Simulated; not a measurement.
**ThS2 (fluorite): equation of state and elastic constants**

One table from this session's results is given with a row withheld; the runs are named, their logs left out.

Method: DFT r²SCAN, scalar-relativistic, plane waves, PAW.

## The system as given

The structure is cubic, space group Fm-3m (No. 225). Conventional cell: a = 6.677 Å, b = 6.677 Å, c = 6.677 Å, α = 90.00°, β = 90.00°, γ = 90.00°. Around Th (site symmetry m-3m) lie 8 S at 2.89 Å. Around S (site symmetry -43m) lie 4 Th at 2.89 Å.

As a file:

```cif
data_structure
_symmetry_space_group_name_H-M 'P 1'
_symmetry_Int_Tables_number 1
_cell_length_a 4.7212
_cell_length_b 4.7212
_cell_length_c 4.7212
_cell_angle_alpha 60.000
_cell_angle_beta 60.000
_cell_angle_gamma 60.000
_cell_volume 74.41
loop_
_atom_site_label
_atom_site_type_symbol
_atom_site_fract_x
_atom_site_fract_y
_atom_site_fract_z
_atom_site_occupancy
Th1 Th 0.00000 0.00000 0.00000 1
S1 S 0.25000 0.25000 0.25000 1
S2 S 0.75000 0.75000 0.75000 1
```

An earlier run at r²SCAN left this cell at 24.805 Å³/atom and 0.12 GPa (6×6×6 mesh).

Volume factors to run: 0.980, 1.020, 0.960, 1.040, 1.070.

Set-up of the first run:

input.yaml reads:

```yaml
crystal:
  lattice:
    - [0.0, 3.3160209675, 3.3160209675]
    - [3.3160209675, 0.0, 3.3160209675]
    - [3.3160209675, 3.3160209675, 0.0]
  atoms:
    - { symbol: Th, position: [0.0, 0.0, 0.0] }
    - { symbol: S, position: [0.25, 0.25, 0.25] }
    - { symbol: S, position: [0.75, 0.75, 0.75] }
basis:
  ecutwfc: 500
  ecutrho_ratio: 4
kpoints:
  mp_grid: { grid: [6, 6, 6] }
hamiltonian:
  xc: r2scan
scf:
  occupations: { method: gaussian, width: 0.05 }
output:
  forces: true
  stress: true
  eigenvalues: true
```

Steps of the session up to this table: At 0.980 of the relaxed volume; At 1.020 of the relaxed volume; At 0.960 of the relaxed volume; At 1.040 of the relaxed volume; At 1.070 of the relaxed volume.

One of the session's tables, all rows but one given; the rest of the session is left out.

It belongs to the step «Energy and pressure against volume». 

```
volume (Å³/atom)  energy (meV/atom)  pressure (GPa)
          23.813              13.26            4.29
          24.309                  ?               ?
          24.805               0.00            0.12
          25.301               2.45           -1.68
          25.797              10.20           -3.31
          26.541              30.71           -5.47
```

Estimate the missing values for volume (Å³/atom) = 24.309.

Worked estimate for «energy (meV/atom)». A straight line through the neighbours (23.813, 13.26) and (24.805, 0.00) gives 13.26 + (0.00 − 13.26) × (24.309 − 23.813) / (24.805 − 23.813) = 6.63; a parabola fitted to 3 rows on both sides gives 3.60.

**Answer.** energy (meV/atom): 3.40; pressure (GPa): 2.11. In «energy (meV/atom)» the line misses by +3.23 and the parabola by +0.20.

Wall time of the runs with 3 atoms in the input, where recorded: r2SCAN single point (6 runs), 6.8 to 24 s each; r2SCAN elastic-constant run, 78 s. They ran on 4 threads (processor not recorded). This isn't a like-for-like benchmark. The program was a development build.
